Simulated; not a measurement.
How far is PAW off for SbAs?

```xyz
2
Lattice="0.0000 3.2750 3.2750 3.2750 0.0000 3.2750 3.2750 3.2750 0.0000" Properties=species:S:1:pos:R:3 pbc="T T T"
As    0.0000    0.0000    0.0000
Sb    1.6375    1.6375    1.6375
```

Atom numbers follow the list: As1, Sb2.

The structure comes from a relaxation in the same program, started in the zincblende type, and has space group F-43m. Whether it is a known phase or the ground state wasn't checked.

No spin–orbit coupling, which matters for the heavy atoms here.

All numbers are computed: DFT, PBE, PAW with the program's default frozen-core files, scalar-relativistic; DFT, PBE, all-electron PAW with datasets made for the crystal, scalar-relativistic; DFT, PBE, all-electron LAPW, scalar-relativistic.

For PAW: a Γ-centred 9×9×9 k mesh, Fermi–Dirac smearing of 0.05 eV, cutoff 420 eV, no spin polarisation. The crystal-made all-electron datasets (AE datasets) take a cutoff of 140 eV at this cell. LAPW targets a basis error of 0.25 meV/atom. The runs share mesh, smearing and spin set-up. Plane-wave (PAW) pressures include the program's estimate of the Pulay term.

Stress and pressure are positive in compression.

Levels count from the Fermi level.

| quantity | PAW | AE datasets | LAPW |
| --- | --- | --- | --- |
| pressure (GPa) | 0.02 | 0.02 | 0.03 |
| highest filled level at W (eV) | -3.941 | -3.942 | -3.942 |
| lowest empty level at W (eV) | 0.835 | 0.836 | 0.836 |
| highest filled level at Γ (eV) | -1.863 | -1.864 | -1.864 |
| lowest empty level at Γ (eV) | 0.707 | 0.706 | 0.706 |
| highest filled level at U (eV) | -0.459 | -0.459 | -0.459 |
| lowest empty level at U (eV) | 1.285 | 1.285 | 1.285 |

Cost: 3 timed runs behind this (inputs of 2 atoms) took 9.7 to 48 s of wall time each, on one thread (processor not recorded). The program was a development build.
